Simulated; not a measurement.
Level of theory: DFT PBE, scalar-relativistic, plane waves, PAW. Settings: cutoff 420 eV, Γ-centred meshes spaced at most about 0.3 Å⁻¹, and about 0.25 Å⁻¹ or finer for metals (2π included), Gaussian smearing. No spin polarisation.

All energies are static (0 K, no zero-point motion).

Compare these two cells of Ga₃SbAs₂, each relaxed at this level.

A.

```xyz
6
Lattice="-2.0878 2.0878 8.8557 2.0878 -2.0878 8.8557 2.0878 2.0878 -8.8557" Properties=species:S:1:pos:R:3 pbc="T T T"
Ga    0.0000    0.0000   11.6689
Ga    0.0000    0.0000    6.0424
Ga    0.0000    0.0000    0.0000
Sb    0.0000    2.0878    4.4278
As    2.0878    0.0000    7.4497
As    2.0878    0.0000    1.4059
```

B.

```xyz
6
Lattice="4.1776 0.0000 0.0000 -2.0888 3.6180 0.0000 0.0000 0.0000 10.2390" Properties=species:S:1:pos:R:3 pbc="T T T"
Ga    0.0000    0.0000    0.1403
Ga    2.0888    1.2060    3.4100
Ga    0.0000    2.4120    6.6976
Sb    0.0000    2.4120    9.3811
As    0.0000    0.0000    2.6221
As    2.0888    1.2060    5.9059
```

Problem. Which form is favoured at zero pressure, and by what margin per atom?

Solution. They are level within the accuracy (5 meV/atom apart, with A the lower in these runs). A has Sb and As ordered on zinc blende sites, space group I-4m2 (No. 119), 25.7 Å³/atom and no gap on its mesh; B has Sb and As ordered on zinc blende sites, space group P3m1 (No. 156), 25.8 Å³/atom and no gap. In A, Ga on a site of symmetry 2mm is surrounded by 2 As at 2.52 Å and 2 Sb at 2.64 Å; Sb has 4 Ga at 2.64 Å; around As lie 4 Ga at 2.52 Å; 1 more site not described. In B, Ga on its first site is surrounded by 1 As at 2.48 Å and 3 Sb at 2.61 Å; around Sb lie 4 Ga at 2.61–2.68 Å; around As on its first site lie 4 Ga at 2.48–2.54 Å; 3 more sites not described. Both come from invented guesses.

For metals, differences of a few meV/atom aren't resolved. Spin–orbit coupling, which can matter for Sb, is left out. The zero gap of I-4m2, P3m1 may come from the functional, which often closes small gaps. Cells relaxed within their symmetry can be saddle points.
